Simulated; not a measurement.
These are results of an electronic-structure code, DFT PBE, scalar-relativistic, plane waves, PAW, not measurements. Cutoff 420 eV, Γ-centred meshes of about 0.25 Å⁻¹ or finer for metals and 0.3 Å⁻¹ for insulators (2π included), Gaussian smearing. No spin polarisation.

Relaxed structures of GaBiO₂, with energies over the first row. Coordination counts O atoms around Bi and Ga (those within 1.25 times the shortest such distance or 1.15 times the sum of covalent radii, 1.27 where that leaves under three; a plus sign parts nearer from farther groups; the shortest distance is added where it exceeds 1.18 times the sum of covalent radii).

```csv
#,form,sites,V (Å³/atom),coordination,ΔE (meV/atom)
1,"delafossite type, R-3m",Ga 3a; Bi 3b; O 6c,15.0,"Ga 6, Bi 2",0
2,F222,Ga 4b; Bi 4c; O 8h,15.1,"Ga 4, Bi 4+4 from 2.8 Å",173
```

A further structure, relaxed alike:

```
Ga Bi O
1.0
     3.29081    0.00000    0.00000
    -1.64540    2.84992    0.00000
     0.00000    0.00000    7.00929
Ga Bi O
1 1 2
Cartesian
  0.0000 0.0000 6.8510
  1.6454 0.9500 3.3585
  1.6454 0.9500 0.4462
  0.0000 0.0000 5.0171
```

Q: Where does it fall in the ranking, and at what energy?

A: It falls between rows 1 and 2, 147 meV/atom above row 1, with space group P3m1 (No. 156) and 16.4 Å³/atom. Counting O atoms around Bi and Ga, this cell has Ga 4, Bi 3+1 and row 1 has Ga 6, Bi 2. Ga has 1 O at 1.83 Å and 3 O at 1.99 Å; Bi is surrounded by 3 O at 2.52 Å, 1 O at 2.91 Å and 6 Bi at 3.29 Å; O on its first site is surrounded by 3 Ga at 1.99 Å and 1 Bi at 2.91 Å; around O on its second site lie 1 Ga at 1.83 Å and 3 Bi at 2.52 Å.

For metals, differences of a few meV/atom aren't resolved. These runs have no spin–orbit coupling, which can matter for Bi. With atoms moved at random, row 1 came back. Row 2 and the further cell had no clear such test and can be saddle points.

Wall-clock times, where recorded: PBE phonon run, 2.6 min on 3 threads; PBE cell relaxation (3 runs, 4 atoms), 3.4 to 6.7 min each on one thread. They ran on AMD EPYC 7R43 (Zen 3). Launch command of the longest: `dft run input.yaml --threads 1 --pin off --max-ram 2560MiB --backend cpu --events-out ev --progress --plain --runs-dir out`. The times give a sense of scale, and aren't a controlled comparison. The hosts were shared, so the times are rough. The program was a development build.
